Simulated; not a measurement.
# SrTe (rocksalt): gap against strain (uniaxial along x, other directions held)

SrTe built on the rocksalt prototype, relaxed with r2SCAN, then strained (uniaxial along x, other directions held; changes of length per length, axes as in the cell below) with the atoms relaxed again within the symmetry that is left. Space group Fm-3m (No. 225), cubic; a = 6.706 Å in the conventional setting, 37.69 Å³ an atom. Sr is surrounded by 6 Te at 3.35 Å; Te is surrounded by 6 Sr at 3.35 Å. Calculated for a static, non-magnetic cell.

```
Sr Te
1.0
     0.00000    3.35276    3.35276
     3.35276    0.00000    3.35276
     3.35276    3.35276    0.00000
Sr Te
1 1
Cartesian
  0.0000 0.0000 0.0000
  3.3528 3.3528 3.3528
```

Gaps are the least over each mesh (PBE 6×6×6, r2SCAN 6×6×6, HSE06 4×4×4 when unstrained) and the special points, which keep their unstrained names; stress is the change from the unstrained cell, compression positive.

```tsv
strain (%)	gap, PBE (eV)	gap, r2SCAN (eV)	gap, HSE06 (eV)	edges, HSE06	stress along the strain, r2SCAN (GPa)	energy rise, r2SCAN (meV/atom)
-3.59	1.634	2.029	2.357	Γ → X	+3.73	14.7
-1.3	1.725	2.124	2.448	Γ → X	+1.17	1.8
0.0	1.769	2.170	2.492	Γ → X	0.00	0.0
+2.89	1.829	2.228	2.557	Γ → X	-1.98	7.1
```

Between zero and the nearest strains the slope of the HSE06 gap against strain is +0.034 eV per percent for negative and +0.023 for positive strain.

Spin-orbit coupling is left out, which matters wherever the heavy atoms make up the band edges.

The meshes of the hybrids are coarse, so their gaps aren't converged to the digits shown.

Wall times with 2 atoms in the input: PBE single point (4 runs), 0.72 to 4.3 s each; r2SCAN single point (4 runs), 1.6 to 7.9 s each; HSE06 single point (4 runs), 16 to 99 s each. They ran on 2 to 4 threads of Arm Neoverse V1 (where recorded). Launch command of the longest: `dft run input.yaml --threads 4 --pin off --max-ram 3686MiB --backend cpu --events-out ev --progress --plain --runs-dir out`. This isn't a like-for-like benchmark. Some hosts were shared, and the program was a development build.
